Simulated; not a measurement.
Computed with DFT PBE, scalar-relativistic, plane waves, PAW. Settings: cutoff 420 eV, Γ-centred meshes spaced at most about 0.3 Å⁻¹, and about 0.25 Å⁻¹ or finer for metals (2π included), Gaussian smearing. No spin polarisation.

All energies are static (0 K, no zero-point motion).

Two relaxed structures of ZnTe3P2Pt:

A.

Space group R-3m:H (No. 166). a = 7.406 Å, b = 7.406 Å, c = 11.280 Å, α = 90.00°, β = 90.00°, γ = 120.00°
```tsv
atom	site	symmetry	x	y	z
Zn	3a	-3m	0.0000	0.0000	0.0000
Te	9e	.2/m	0.1667	0.3333	0.3333
P	6c	3m	0.3333	0.6667	0.4696
Pt	3b	-3m	0.3333	0.6667	0.1667
```

B.

Space group P4/mmm (No. 123). a = 4.023 Å, b = 4.023 Å, c = 10.314 Å, α = 90.00°, β = 90.00°, γ = 90.00°
```tsv
atom	site	symmetry	x	y	z
Zn	1c	4/mmm	0.5000	0.5000	0.0000
Te	2g	4mm	0.0000	0.0000	0.2422
Te	1d	4/mmm	0.5000	0.5000	0.5000
P	2h	4mm	0.5000	0.5000	0.7740
Pt	1b	4/mmm	0.0000	0.0000	0.5000
```

Task: Which form is favoured at zero pressure, and by what margin per atom?

Result: B is lower, by 175 meV/atom. A has space group R-3m (No. 166), 25.5 Å³/atom and no gap on its mesh; B has space group P4/mmm (No. 123), 23.8 Å³/atom and no gap. The denser one is the lower, and pressure would at first widen the difference. Even the lower one lies +0.05 eV/atom against the reference forms of the elements (uncorrected), so neither is stable at this level. In A, Zn is surrounded by 2 P at 2.22 Å; around Te lie 2 P at 2.63 Å and 2 Pt at 2.85 Å; around P lie 1 Zn at 2.22 Å, 3 Te at 2.63 Å and 1 Pt at 3.42 Å; around Pt lie 6 Te at 2.85 Å and 2 P at 3.42 Å. In B, around Zn lie 2 P at 2.33 Å; Te on a site of symmetry 4mm has 1 Pt at 2.66 Å and 4 P at 2.85 Å; P has 1 Zn at 2.33 Å and 5 Te at 2.83–2.85 Å; around Pt lie 2 Te at 2.66 Å and 4 Te at 2.84 Å; 1 more site not described. Both come from invented guesses.

These runs have no spin–orbit coupling, which can matter for Pt and Te. Cells relaxed within their symmetry can be saddle points.
